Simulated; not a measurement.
Computed with DFT PBE, scalar-relativistic, plane waves, PAW. All cells share a 420 eV cutoff and Γ-centred k meshes spaced at most about 0.3 Å⁻¹ (about 0.25 or finer for metals, 2π included). No spin polarisation.

All energies are static (0 K, no zero-point motion).

Compare these two cells of Li₂HfTe₃W, each relaxed at this level.

A.

```yaml
crystal:
  lattice:
    - [7.80212, 0.00000, 0.00000]
    - [-3.90106, 6.75683, 0.00000]
    - [0.00000, 0.00000, 5.08210]
  atoms:
    - { symbol: Li, position: [0.33333, 0.66667, 0.68316] }
    - { symbol: Li, position: [0.66667, 0.33333, 0.68316] }
    - { symbol: Hf, position: [0.00000, 0.00000, 0.24396] }
    - { symbol: Te, position: [0.31790, 0.00000, 0.54506] }
    - { symbol: Te, position: [0.00000, 0.31790, 0.54506] }
    - { symbol: Te, position: [0.68210, 0.68210, 0.54506] }
    - { symbol: W, position: [0.00000, 0.00000, 0.75577] }
```

B.

```yaml
crystal:
  lattice:
    - [2.14223, 1.23681, 10.90725]
    - [-2.14223, 1.23681, 10.90725]
    - [0.00000, -2.47363, 10.90725]
  atoms:
    - { symbol: Li, position: [0.10542, 0.10542, 0.10542] }
    - { symbol: Li, position: [0.32352, 0.32352, 0.32352] }
    - { symbol: Hf, position: [0.90558, 0.90558, 0.90558] }
    - { symbol: Te, position: [0.40288, 0.40288, 0.40288] }
    - { symbol: Te, position: [0.62451, 0.62451, 0.62451] }
    - { symbol: Te, position: [0.19056, 0.19056, 0.19056] }
    - { symbol: W, position: [0.70950, 0.70950, 0.70950] }
```

Question: Which would you expect to be lower, and how large is the difference?

Answer: B is lower, by 149 meV/atom. A has space group P31m (No. 157), 38.3 Å³/atom and no gap on its mesh; B has space group R3m (No. 160), 24.8 Å³/atom and no gap. Counting Te atoms around Hf, Li and W (those within 1.25 times the shortest such distance or 1.15 times the sum of covalent radii), A has Li 3, Hf 3, W 3 and B has Li 4, Hf 6, W 4. The denser one is the lower, and pressure would at first widen the difference. Both come from invented guesses.

These runs have no spin–orbit coupling, which can matter for Hf, Te and W. Cells relaxed within their symmetry can be saddle points.
